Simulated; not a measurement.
Put SrPr₃Hg in P6/mmm (No. 191): Sr on 1b; Pr on 3f; Hg on 1a.

Theory: DFT PBE, scalar-relativistic, plane waves, PAW, and for the lanthanide a 4f-in-core norm-conserving potential. Cutoff 660 eV, Γ-centred mesh, Gaussian smearing, no spin polarisation.

Formation energies are uncorrected and refer to the elements' standard structures at the same level. The references include crystalline Hg.

Question: Predict the relaxed structure.

Answer:

Space group P6/mmm (No. 191). a = 6.674 Å, b = 6.674 Å, c = 6.098 Å, α = 90.00°, β = 90.00°, γ = 120.00°
```
atom  site  symmetry       x       y       z
  Sr    1b     6/mmm  0.0000  0.0000  0.5000
  Pr    3f       mmm  0.5000  0.0000  0.0000
  Hg    1a     6/mmm  0.0000  0.0000  0.0000
```

Around Sr lie 2 Hg at 3.05 Å; Pr has 2 Hg at 3.34 Å and 4 Pr at 3.34 Å; around Hg lie 2 Sr at 3.05 Å and 6 Pr at 3.34 Å. Another local minimum with the same sites may exist.

Question: And its energy and gap?

Answer: The formation energy is +0.27 eV/atom and the gap on the 6×6×6 mesh of the 5-atom cell is 0 eV (a metal). The separate elements lie lower, so it is unstable against them.

The last run used Gaussian smearing of 0.10 eV. Spin–orbit coupling, which can matter for Hg, is left out. Symmetry constrained the relaxation, so the result can be a saddle point. Another cell of SrPr3Hg relaxed alike, in Pm-3m, lies 147 meV/atom lower, so this cell isn't the stable form at this level.

The lanthanide is trivalent by construction, without f bands, f moments or other valences. The reference runs of the other elements, and any phases without the lanthanide, used 420 eV, which shifts energies against them by under 10 meV/atom. The lanthanide's reference is the lowest of its hcp, dhcp and fcc cells.

Wall time of the runs with 5 atoms in the input, where recorded: PBE single point, 37 s; PBE cell relaxation (3 runs), 2.3 to 5.7 min each. They ran on one thread of Intel Xeon at 2.5 GHz (Skylake/Cascade Lake). Launch command: `dft run input.yaml --threads 1 --pin off --max-ram 2560MiB --backend cpu --events-out ev --progress --plain --runs-dir out`. The times give a sense of scale, and aren't a controlled comparison. The hosts were shared with other jobs. The program was a development build.
